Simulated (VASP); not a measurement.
**VASP 6.6.1 run: CsBr**

INCAR

```
ISIF = 2
ISMEAR = 0
NBANDS = 15
ALGO = Normal
ENCUT = 520
IBRION = -1
LREAL = .FALSE.
EDIFF = 1E-7
LCHARG = .FALSE.
NELECT = 16.02
PREC = Accurate
NSW = 0
SIGMA = 0.01
NELM = 120
LWAVE = .FALSE.
LASPH = .TRUE.
METAGGA = R2SCAN
```

KPOINTS

```
KPOINTS created by Atomic Simulation Environment
0
Gamma
6 6 6
0 0 0
```

POSCAR

```
Cs Br
 1.0000000000000000
     0.0000000000000000    3.5095860931999998    3.5095860931999998
     3.5095860931999998    0.0000000000000000    3.5095860931999998
     3.5095860931999998    3.5095860931999998    0.0000000000000000
 Cs  Br
   1   1
Cartesian
  0.0000000000000000  0.0000000000000000  0.0000000000000000
  3.5095860931999998  3.5095860931999998  3.5095860931999998
```

The recommended PBE PAW datasets give the neutral cell 16 valence electrons.

Command

```
mpirun -np 1 vasp_std
```

OSZICAR

```
N       E                     dE             d eps       ncg     rms          rms(c)
DAV:   1     0.557945518052E+02    0.55795E+02   -0.66260E+03   480   0.923E+02
DAV:   2    -0.376208007107E+02   -0.93415E+02   -0.84233E+02   687   0.155E+02
DAV:   3    -0.458439099284E+02   -0.82231E+01   -0.81903E+01   620   0.522E+01
DAV:   4    -0.459201686778E+02   -0.76259E-01   -0.76243E-01   543   0.584E+00
DAV:   5    -0.459206497235E+02   -0.48105E-03   -0.48102E-03   648   0.480E-01    0.192E+00
DAV:   6    -0.422037820959E+02    0.37169E+01   -0.65153E-01   515   0.592E+00    0.142E+00
DAV:   7    -0.421600499908E+02    0.43732E-01   -0.35888E-01   613   0.303E+00    0.789E-01
DAV:   8    -0.421668131186E+02   -0.67631E-02   -0.45676E-02   543   0.129E+00    0.335E-01
DAV:   9    -0.421691979944E+02   -0.23849E-02   -0.94143E-03   508   0.708E-01    0.121E-01
DAV:  10    -0.421694959587E+02   -0.29796E-03   -0.30401E-03   592   0.271E-01    0.668E-02
DAV:  11    -0.421694679725E+02    0.27986E-04   -0.41513E-04   557   0.140E-01    0.776E-03
DAV:  12    -0.421694695109E+02   -0.15383E-05   -0.21258E-05   557   0.348E-02    0.331E-03
DAV:  13    -0.421694697987E+02   -0.28783E-06   -0.15611E-06   557   0.967E-03    0.126E-03
DAV:  14    -0.421694697020E+02    0.96690E-07   -0.78533E-08   508   0.202E-03
   1 F= -.42169470E+02 E0= -.42169432E+02  d E =-.751760E-04
```

From OUTCAR

```
k-points           NKPTS =     16   k-points in BZ     NKDIM =     16   number of bands    NBANDS=     15

   NELECT =      16.0200    total number of electrons

   dimension x,y,z NGX =    40 NGY =   40 NGZ =   40
   dimension x,y,z NGXF=    80 NGYF=   80 NGZF=   80

  energy-cutoff  :      520.00
  volume of cell :       86.46
      direct lattice vectors                 reciprocal lattice vectors
     0.000000000  3.509586093  3.509586093    -0.142466942  0.142466942  0.142466942
     3.509586093  0.000000000  3.509586093     0.142466942 -0.142466942  0.142466942
     3.509586093  3.509586093  0.000000000     0.142466942  0.142466942 -0.142466942

 k-points in reciprocal lattice and weights: KPOINTS created by Atomic Simulation Env
   0.00000000  0.00000000  0.00000000       0.005
   0.16666667  0.00000000  0.00000000       0.037
   0.33333333  0.00000000  0.00000000       0.037
   0.50000000  0.00000000  0.00000000       0.019
   0.16666667  0.16666667  0.00000000       0.028
   0.33333333  0.16666667  0.00000000       0.111
   0.50000000  0.16666667  0.00000000       0.111
  -0.33333333  0.16666667  0.00000000       0.111
   ...

 E-fermi :   3.8504

 k-point     1 :       0.0000    0.0000    0.0000
  band No.  band energies     occupation
      1     -21.1059      2.00000
      2     -14.0361      2.00000
      3      -7.4904      2.00000
      4      -7.4904      2.00000
      5      -7.4904      2.00000
      6      -1.4834      2.00000
      7      -1.4834      2.00000
      8      -1.4834      2.00000
      9       3.7277      2.00000
     10       5.5388      0.00000
     11       5.5388      0.00000
     12       5.5388      0.00000
     13       6.5818      0.00000
     14       6.5818      0.00000
     15       8.9850      0.00000

 k-point     2 :       0.1667    0.0000    0.0000
  band No.  band energies     occupation
      1     -21.0956      2.00000
      2     -14.0575      2.00000
      3      -7.5016      2.00000
      4      -7.4908      2.00000
      5      -7.4908      2.00000
      6      -1.7378      2.00000
      7      -1.6106      2.00000
      8      -1.6106      2.00000
      9       4.3725      0.00000
     10       5.4232      0.00000
     11       5.8757      0.00000
     12       5.8757      0.00000
     13       7.0711      0.00000
     14       7.0711      0.00000
     15       9.9993      0.00000

 k-point     3 :       0.3333    0.0000    0.0000
  band No.  band energies     occupation
      1     -21.0746      2.00000
      2     -14.1003      2.00000
      3      -7.5243      2.00000
      4      -7.4910      2.00000
      5      -7.4910      2.00000
      6      -2.1570      2.00000
      7      -1.8455      2.00000
      8      -1.8455      2.00000
      9       5.5804      0.00000
     10       5.7054      0.00000
     11       6.8076      0.00000
     12       6.8076      0.00000
     13       8.2956      0.00000
     14       8.2956      0.00000
     15      10.7224      0.00000

 ...

  Total        1.2519171      1.2519171      1.2519171      0.0000000     -0.0000000      0.0000000
  in kB       23.2000258     23.2000258     23.2000258      0.0000000     -0.0000000      0.0000000
  external PRESSURE =      23.2000258 kB  Pullay stress =       0.0000000 kB

 POSITION                                       TOTAL-FORCE (eV/Angst)
 -----------------------------------------------------------------------------------
      0.00000      0.00000      0.00000        -0.000000     -0.000000     -0.000000
      3.50959      3.50959      3.50959         0.000000      0.000000      0.000000
 -----------------------------------------------------------------------------------
    total drift:                                0.000000     -0.000000      0.000000

  FREE ENERGIE OF THE ION-ELECTRON SYSTEM (eV)
  ---------------------------------------------------
  free  energy   TOTEN  =       -42.1694697020 eV

  energy  without entropy=      -42.1693945260  energy(sigma->0) =      -42.16943211
```

It converged. Results: pressure 2.3 GPa.

The cell is charged and sits in a uniform background.

On sound settings r²SCAN gives a gap of 5.21 eV on its mesh and a pressure of 2.1 GPa for the intended cell.

The run took about 43 s on one core of a shared host (Intel Xeon 6975P-C) and held 0.26 GiB at most.
